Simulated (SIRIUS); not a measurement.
Crystal: YN.

```xyz
2
Lattice="3.3549 0.0000 0.0000 -1.6774 2.9054 0.0000 0.0000 0.0000 3.0527" Properties=species:S:1:pos:R:3 pbc="T T T"
Y     1.6775    0.9685    0.0000
N     0.0000    1.9370    1.5264
```

The cell was built by a generator and needn't be a form met in nature.

- Program: SIRIUS 7.10.0
- Task: single point
- Functional: PBE
- Potentials or basis: PseudoDojo 0.4.1 PBE standard (scalar relativistic)
- Cutoff: 1152 eV
- Density cutoff: 4606 eV
- k mesh: 9 × 9 × 9
- Occupations: fermi-dirac, width 0.05 eV
- Spin: no spin polarisation

On this cell: pressure 0.0 GPa; largest force under 0.003 eV/Å; band gap on the k mesh 0.11 eV.

The same run follows on a disturbed copy (atoms moved at random, drawn with an rms of 0.05 Å):

```
Y N
1.0
     3.35489    0.00000    0.00000
    -1.67744    2.90542    0.00000
     0.00000    0.00000    3.05272
Y N
1 1
Direct
  0.67574 0.34709 0.00966
  0.34432 0.69308 0.49398
```

Q: What does the disturbed cell give?

A: The energy moves by -0.2 meV/atom; pressure 0.1 GPa; largest force 0.143 eV/Å; band gap on the k mesh 0.53 eV.

Forces in eV/Å, atoms in the order of the input:
```
Y   -0.041  0.117  0.071
N    0.041 -0.117 -0.071
```

Stress tensor (GPa, compression positive):
```
 0.20  0.00  0.03
 0.00  0.10 -0.09
 0.03 -0.09  0.06
```

Caveats: an odd mesh through Γ misses points on the zone boundary, where band edges often lie.

Of two timed runs behind this (PBE single point; inputs of 2 atoms), the shorter took 2.3 min of wall time and the longer 3.9 min, on one thread of Arm Neoverse V2. The hosts were shared, so the times are rough.
